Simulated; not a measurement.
Computed with an electronic-structure code (plane waves, PAW, 420 eV cutoff): PBEsol, scalar-relativistic, no spin polarisation, 10×10×10 k-mesh, Gaussian smearing of 0.05 eV. The datasets are the program's generated set soft_2.

A crystal of composition XPd, relaxed at this level of theory, gives this pattern between 10° and 80°.

Cu Kα1 powder pattern (kinematic, no thermal factors).
2θ (°) (relative intensity): 27.13 (7), 38.75 (100), 47.95 (2), 55.96 (17), 63.27 (3), 70.14 (35)

Task: Which lattice and cell does the pattern come from?

Result: Cubic, space group Pm-3m (No. 221), a = 3.284 Å, b = 3.284 Å, c = 3.284 Å, α = 90.00°, β = 90.00°, γ = 90.00°. The line positions fix the lattice at most, not the space group, and lines under 1 % of the strongest aren't listed; this is the group of the computed cell.

A compound XPd has these computed properties.

```yaml
Band_gap: zero (metallic)
Density_of_states_at_the_Fermi_level: 0.90 states/(eV·atom)
f_electrons_orthogonalised_atomic_orbitals: X 14.00
Formation_energy_from_the_elements_0_K_uncorrected: -0.62 eV/atom
Bulk_modulus_Birch–Murnaghan: 165 GPa
Pressure_derivative_B0′: 4.4
```

Sites: X on 1a, Pd on 1b.

Task: Which element is X?
A. Ta
B. Yb
C. Lu
D. Hf

Result: D. X is Hf, so the compound is HfPd.

The structure was built from a prototype; whether the compound forms in it isn't claimed.

These numbers lack spin–orbit coupling.

Run times: 5 of the runs behind this (PBEsol single point; inputs of 2 atoms) took 1.6 to 4.3 s of wall time each (median 1.7 s), on 4 threads (processor not recorded). The program was a development build.
